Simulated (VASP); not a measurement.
CuF2:

```
Cu F
1.0
     2.93669    0.00000    0.00000
    -1.46835    2.54325    0.00000
     0.00000    0.00000    4.73749
Cu F
1 2
Direct
  0.00000 0.00000 0.00000
  0.33333 0.66667 0.25200
  0.66667 0.33333 0.74800
```

The cell comes from a database or a generator and needn't be the stable form of this composition.

Base run:

* Program: VASP 6.6.1
* Functional: PBEsol
* Potentials or basis: VASP PAW PBE potentials, release 64 (Cu, F)
* Cutoff: 520 eV
* k mesh: 7 × 7 × 4
* Occupations: gaussian, width 0.05 eV
* Spin: collinear spin, random start
* Starting moments: [-0.13, 0.0, 0.0] μB
* Hubbard terms: Cu d U = 5 eV

Its results: band gap on the k mesh none (metal or under the smearing width); pressure -6.7 GPa; largest force 1.433 eV/Å.

Question: The run is repeated on the same cell with these changes: spin from collinear spin, random start to no spin polarisation; further incar settings from ALGO = Normal; EDIFF = 1e-07; NBANDS = 24 to ALGO = Normal; EDIFF = 1e-06; NBANDS = 20. What comes out?

Answer: Band gap on the k mesh none (metal or under the smearing width); pressure -6.0 GPa; largest force 1.294 eV/Å.

Caveats: the PAW data sets were made with another functional, which shifts forces and pressure a little; a cell with one magnetic atom can't hold antiferromagnetic order, which such compounds often take (some runs); an odd number of electrons without spin polarisation forces a metal (some runs); a magnetic or distorted state may lie lower (some runs); U without spin polarisation on a metal has little footing (some runs).

Not every run made on this cell is shown here.

Of two timed runs behind this (PBEsol+U single point; inputs of 3 atoms), the shorter took 11 s of wall time and the longer 30 s, on one MPI rank of AMD EPYC 9R45 (Zen 5). Launch command: `mpirun -np 1 vasp_std > vasp.out`. The hosts were shared, so the times are rough.
